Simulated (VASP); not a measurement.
The system is AgAu.

```
Ag Au
1.0
     2.91800    0.00000    0.00000
     0.00000    2.91800    0.00000
     0.00000    0.00000    4.18952
Ag Au
1 1
Cartesian
  0.0000 0.0000 0.0000
  1.4590 1.4590 2.0948
```

The cell was built by a generator and needn't be a form met in nature.

```yaml
Program: VASP 6.6.1
Task: relaxation of cell and atoms
Functional: revTPSS
Potentials_or_basis: VASP PAW PBE potentials, release 64 (Ag, Au)
Cutoff: 600 eV
k_mesh: 9 × 9 × 6
Occupations: methfessel-paxton, width 0.1 eV
Spin: no spin polarisation
```

At the start: pressure -7.4 GPa; volume 17.84 Å³/atom.

Where does the relaxation end?

Over 6 steps the energy falls by 25.7 meV/atom and the volume is 16.80 Å³/atom (-5.8 %); space group P4/mmm (No. 123, to 0.05 Å).

The path:
```csv
step,energy change (eV),largest force (eV/Å),pressure (GPa),volume (Å³)
1,0.0000,0.0000,-7.37,35.67
2,0.0129,0.0000,10.94,31.60
3,-0.0509,0.0000,-0.06,33.63
4,-0.0509,0.0000,0.10,33.59
5,-0.0512,0.0000,0.11,33.59
6,-0.0513,0.0000,0.10,33.59
```

Final structure:
```yaml
crystal:
  lattice:
    - [2.84994, 0.00000, 0.00000]
    - [0.00000, 2.84994, 0.00000]
    - [0.00000, 0.00000, 4.13619]
  atoms:
    - { symbol: Ag, position: [0.00000, 0.00000, 0.00000] }
    - { symbol: Au, position: [0.50000, 0.50000, 0.50000] }
```

Caveat: the PAW data sets were made with another functional, which shifts forces and pressure a little.

Cost: the revTPSS cell relaxation behind this (2 atoms in its input) took 4.9 min (wall time) on one MPI rank of Intel Xeon Platinum 8488C (Sapphire Rapids). Command: `mpirun -np 1 vasp_std > vasp.out`. The host was shared, so the time is rough.
